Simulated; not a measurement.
Charge transition levels of As started on an O site in α-quartz SiO2

Supercell of 72 atoms (a = 9.902 Å, b = 9.902 Å, c = 10.886 Å, α = 90.00°, β = 90.00°, γ = 120.00°), the single k point (¼, ¼, ¼) without its symmetry partners, the program with PAW and plane waves, without spin–orbit coupling. Each charge state was relaxed with PBEsol; other functionals are single points on PBEsol atoms unless said otherwise; where several starts ran, each row takes the lowest. The valence top and gap of the host come from its small cell on a dense mesh, with the band extrema sought between the mesh points, lined up by the mean potential. Energies hold the monopole and alignment terms (assumed dielectric constant 4.5) and put the Fermi level at the host's valence top.

PBEsol (host gap 5.72 eV):

```tsv
charge	energy less that of q = 0 (eV)	moment (μB)	nearest atoms to the placed atom or the middle of the vacant sites (Å)
0	0.000	1.0	Si 2.25, Si 2.27, O 2.95, O 2.99
−1	3.898	0 (no spin)	Si 2.19, Si 2.20, O 2.99, Si 3.00
```

Question: Where do the PBEsol transition levels lie? A level (q/q′) is [E(q′) − E(q)]/(q − q′).

Answer: Among the charges computed, from the valence top: (0/−1) at 3.90 eV.

Question: With a host gap of 7.67 eV, estimate where HSE06 (atoms relaxed with HSE06) puts the levels of the charges 0, −1.

Answer: Among the charges computed, from the valence top: (0/−1) at 5.27 eV.

HSE06 (atoms relaxed with HSE06) (host gap 7.67 eV):

```tsv
charge	energy less that of q = 0 (eV)	moment (μB)	nearest atoms to the placed atom or the middle of the vacant sites (Å)
0	0.000	1.0	Si 2.25, Si 2.26, O 2.99, O 2.99
−1	5.266	0 (no spin)	Si 2.18, Si 2.19, O 3.00, O 3.03
```

Semilocal functionals tend to spread a hole or an electron that a hybrid traps.

The neutral centre has a deep acceptor level in the upper part of the gap with both functionals. It could therefore capture an electron from the conduction band, but it would not supply holes to the valence band. Arsenic has one valence electron fewer than the oxygen it replaces, which accounts for the moment of 1.0 μB in the neutral state. The added electron probably completes an As 4p lone pair. This orbital should lie well above the O 2p valence top because arsenic is less electronegative than oxygen.

On electron capture the two short As–Si distances contract, from 2.25 and 2.26 Å to 2.18 and 2.19 Å in HSE06. This argues against filling a strongly As–Si antibonding orbital and suggests stronger attraction between negative arsenic and the electropositive silicon. PBEsol gives nearly the same geometries, so the higher HSE06 level probably reflects mainly a lowered valence top. Without a positive charge state, it remains open whether the centre can also trap a hole.

Wall-clock times, where recorded: PBEsol single point (5 runs, 2 to 72 atoms), 1.6 to 27 s each on 7 to 8 threads, plus one NVIDIA GB300 GPU for 3 of the runs; PBEsol relaxation (2 runs, 72 atoms), 6.1 to 7.8 s each on one NVIDIA GB200 GPU, with 8 threads; HSE06 single point (4 runs, 2 to 9 atoms), 3.9 s to 23 min each on 2 to 8 threads, plus one NVIDIA GB300 GPU for 2 of the runs; HSE06 relaxation (4 runs, 72 atoms), 28 s to 4.6 min each on 7 to 8 threads, plus one NVIDIA GB200 or GB300 GPU for 3 of the runs. They ran on 2 to 8 threads of Arm Neoverse V2 (where recorded), plus one NVIDIA GB200 or GB300 GPU for 10 of the runs. The times give a sense of scale, and aren't a controlled comparison. Some machines were shared, so the times are rough. The program was a development build.
